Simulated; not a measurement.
# ZnCd$_{3}$S$_{4}$: computed properties

Method: DFT PBE, scalar-relativistic, plane waves, PAW.

Plane waves to 420 eV, a k mesh through Γ of 8×8×4 on the computed 8-atom cell and Gaussian smearing (0.02 eV); no spin polarisation.

The structure is relaxed at this level of theory with its symmetry kept, and needn't be the ground state of this composition.

Space group P-4m2 (No. 115), tetragonal, a = 4.087 Å, c = 11.708 Å. Around Zn lie 4 S at 2.40 Å; Cd on a site of symmetry 2mm is surrounded by 4 S at 2.55–2.56 Å; Cd on a site of symmetry -4m2 is surrounded by 4 S at 2.55 Å; S on its first site is surrounded by 4 Cd at 2.55 Å; S on its second site is surrounded by 2 Zn at 2.40 Å and 2 Cd at 2.56 Å.

```json
{
 "Volume per atom": "165.0 bohr³",
 "Formation energy from the elements' standard states (uncorrected)": "-0.686 eV/atom",
 "Kohn–Sham band gap": "1.17 eV, direct at Γ",
 "Orbital (Löwdin) character of the top 1 eV of the valence band": "S 3p 90 %",
 "Orbital (Löwdin) character of the lowest 1 eV of the conduction band": "Cd 5s 47 %, S 3p 21 %, S 3s 20 %, Zn 4s 9 %",
 "Electron masses at the edge by direction of the standard setting (m_e; one valley, along these axes only; no spin-orbit coupling)": "x: 0.13; y: 0.13; z: 0.14",
 "Hole masses at the edge by direction of the standard setting (m_e; one valley, along these axes only; no spin-orbit coupling)": "x: 3.6, 0.12; y: 3.6, 0.12; z: 0.82, 0.82",
 "Bader charge by site (e)": "Zn (1 in the cell) 0.89, Cd (2 in the cell) 0.85, Cd (1 in the cell) 0.85, S (2 in the cell) -0.86, S (2 in the cell) -0.87"
}
```

The cell was found from a structure generator's guess, not taken from experiment. Kohn–Sham gaps at this level usually fall short of measured ones. Löwdin shares on free-atom orbitals overweight diffuse shells in the empty bands.

Wall time of the runs with 8 atoms in the input, where recorded: PBE cell relaxation, 30 s; PBE single point, 99 s. They ran on 4 threads of Arm Neoverse V2. Launch command: `dft run input.yaml --threads 4 --pin off --max-ram 8192MiB --backend cpu --events-out ev --progress --plain --runs-dir out`. This isn't a like-for-like benchmark. The hosts were shared, and the program was a development build.
